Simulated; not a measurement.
**Coordination and ³⁹K quadrupole coupling in K3SnHF8**

Cell: a structure deposited in the COD, ions relaxed with PBE at fixed cell.

```cif
data_K3SnHF8
_symmetry_space_group_name_H-M 'C2/c'
_symmetry_Int_Tables_number 15
_cell_length_a 8.7630
_cell_length_b 14.0700
_cell_length_c 6.8280
_cell_angle_alpha 90.000
_cell_angle_beta 93.080
_cell_angle_gamma 90.000
loop_
_atom_site_label
_atom_site_type_symbol
_atom_site_symmetry_multiplicity
_atom_site_Wyckoff_symbol
_atom_site_fract_x
_atom_site_fract_y
_atom_site_fract_z
K1 K 8 f 0.2198 0.1006 0.7954
K5 K 4 e 0.5000 0.8537 0.7500
Sn Sn 4 e 0.5000 0.6819 0.2500
H H 4 b 0.5000 0.0000 0.0000
F11 F 4 e 0.5000 0.5403 0.2500
F13 F 8 f 0.5411 0.6848 0.5406
F17 F 8 f 0.3748 0.0054 0.5368
F21 F 4 e 0.5000 0.8237 0.2500
F23 F 8 f 0.2207 0.1868 0.1955
```

One atom of each set is listed; the run and its k-mesh use a cell of 26 atoms with edges of 8.29, 8.29, 6.83 Å.

The numbers come from a DFT calculation (r2SCAN, plane waves and PAW, scalar-relativistic, 500 eV cutoff, Γ-centred 3×3×4 k-points, Fermi–Dirac smearing 0.02 eV).

Q(³⁹K) = 60.30 mb.

**Question.** Order the K environments from the weakest to the strongest quadrupole coupling.
A. K1: 8 F at 2.56–3.04 Å
B. K5: 8 F at 2.52–3.03 Å; also 2 F at 3.44 Å

**Answer.** A (2.98 MHz, η = 0.36), B (3.82 MHz, η = 0.99).

Like point charges on the first shell alone (each adding as 1/d³) would give the same order.

The largest force is 0.4 eV/Å, so the atoms aren't at the calculated equilibrium and relaxing them would move these values.

Cost: the run behind this (26 atoms in its input) took 2.4 min (wall time) on one thread of Arm Neoverse V2. The command was `dft run input.yaml --threads 1 --pin off --max-ram 3072MiB --backend cpu --events-out ev --progress --plain --runs-dir out`. The host was shared with other jobs. The program was a development build.
